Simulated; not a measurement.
Method: DFT PBE, scalar-relativistic, plane waves, PAW. Plane waves to 420 eV, an 18×18×1 mesh through Γ for the 3-atom cell and 0.10 eV Gaussian smearing; no spin polarisation.

The zero of energy is the elements' standard structures at the same level; no fitted shifts are applied.

**Question.** Suggest a trial structure for a two-dimensional metal made of S, Se and Ta, with a formation energy near −0.91 eV/atom and about 3.4 Å² per atom, in a cell of 3 atoms.

**Answer.** TaSeS, layer group p3m1 (No. 69). Only a and b repeat, and vacuum parts the sheet from its images along c. Ta at height 1.49 Å has 3 S at 2.48 Å and 3 Se at 2.61 Å; Se at height 3.18 Å has 3 Ta at 2.61 Å; S at height 0.00 Å has 3 Ta at 2.48 Å.

```yaml
crystal:
  periodic: [true, true, false]
  lattice:
    - [3.44016, 0.00000, 0.00000]
    - [-1.72008, 2.97927, 0.00000]
    - [0.00000, 0.00000, 29.78516]
  atoms:
    - { symbol: Ta, position: [0.00000, 0.00000, 0.28203] }
    - { symbol: Se, position: [0.66667, 0.33333, 0.33893] }
    - { symbol: S, position: [0.33333, 0.66667, 0.23215] }
```

| Quantity | Value |
| --- | --- |
| Area per atom | 3.42 Å² |
| Thickness between the outermost nuclei | 3.18 Å |
| Energy over the elements | −0.91 eV/atom |
| Gap on the 18×18×1 mesh of the 3-atom cell | 0 eV (a metal) |

The structure comes from a generated guess, relaxed at this level; another structure or a mixture of phases may lie lower. The answer needn't be unique; the calculation gave this one.

Spin–orbit coupling, which can matter for Ta, is left out. An odd number of electrons in the primitive cell allows no gap without spin; a larger cell or a magnetic state could open one. The reference forms of S and Se are held partly by dispersion forces, which this level lacks. A structure relaxed within its symmetry needn't be a true minimum.

Wall time of the runs with 3 atoms in the input, where recorded: PBE single point (3 runs), 4.4 to 22 s each; PBE cell relaxation (2 runs), 34 s to 2.3 min each. They ran on one thread of Arm Neoverse V2. Launch command: `dft run input.yaml --threads 1 --pin off --max-ram 2048MiB --backend cpu --events-out ev --progress --plain --runs-dir out`. Each time covers all that its run computed. The hosts were shared with other jobs. The program was a development build.
